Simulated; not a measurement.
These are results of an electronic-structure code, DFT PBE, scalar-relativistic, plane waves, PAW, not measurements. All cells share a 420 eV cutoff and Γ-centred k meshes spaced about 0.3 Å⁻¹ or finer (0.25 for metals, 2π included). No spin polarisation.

Relaxed structures of Be3Te2O, with energies over the first row. Coordination counts O or Te atoms around Be (for each partner element, those within 1.25 times its shortest distance or 1.15 times the sum of covalent radii, where it is the nearest in units of that sum or under 1.3; a plus sign parts groups by distance over the sum of covalent radii; a slash parts the counts of unlike sites).

```
#   form                   sites  V (Å³/atom)  coordination  ΔE (meV/atom)
1  P-62m      Be 3f; Te 2c; O 1a         31.4          Be 3              0
2   Imm2  Be 4d, 2b; Te 4d; O 2a         16.6      Be 2+2/4             67
```

A further structure, relaxed alike:

```cif
data_structure
_symmetry_space_group_name_H-M 'Cmc2_1'
_symmetry_Int_Tables_number 36
_cell_length_a 10.9294
_cell_length_b 6.0872
_cell_length_c 5.8117
_cell_angle_alpha 90.000
_cell_angle_beta 90.000
_cell_angle_gamma 90.000
_cell_volume 386.65
loop_
_atom_site_label
_atom_site_type_symbol
_atom_site_symmetry_multiplicity
_atom_site_Wyckoff_symbol
_atom_site_fract_x
_atom_site_fract_y
_atom_site_fract_z
_atom_site_occupancy
Be1 Be 8 b 0.62393 0.77953 0.42274 1
Be2 Be 4 a 0.00000 0.90684 0.31369 1
Te1 Te 8 b 0.84177 0.67611 0.50687 1
O1 O 4 a 0.00000 0.13898 0.49710 1
```

Task: Where does it fall in the ranking, and at what energy?

Result: It falls between rows 1 and 2, 6 meV/atom above row 1, with space group Cmc2_1 (No. 36) and 16.1 Å³/atom. Counting O or Te atoms around Be, this cell has Be 4 and row 1 has Be 3. Around Be on a site of symmetry 1 lie 1 O at 1.66 Å and 3 Te at 2.46–2.51 Å; Be on a site of symmetry m has 2 O at 1.77–1.86 Å and 2 Te at 2.49 Å; Te is surrounded by 4 Be at 2.46–2.51 Å; O has 2 Be at 1.66 Å and 2 Be at 1.77–1.86 Å.

No dispersion correction is applied, so the spacing and binding between layers, chains or molecules are poorly described (P-62m), and this can change margins and order among such cells. Spin–orbit coupling, which can matter for Te, is left out. With atoms moved at random, row 2 (by 155 meV/atom) and the further cell (by 87 meV/atom) fell into a lower structure. Row 1 had no clear such test and can be a saddle point.

Time and hardware: 3 of the runs behind this (PBE cell relaxation; inputs of 6 to 12 atoms) took 4.2 to 16 min of wall time each, on one thread of Intel Xeon at 2.5 GHz (Skylake/Cascade Lake). Launch command: `dft run input.yaml --threads 1 --pin off --max-ram 2560MiB --backend cpu --events-out ev --progress --plain --runs-dir out`. The hosts were shared with other jobs. The program was a development build.
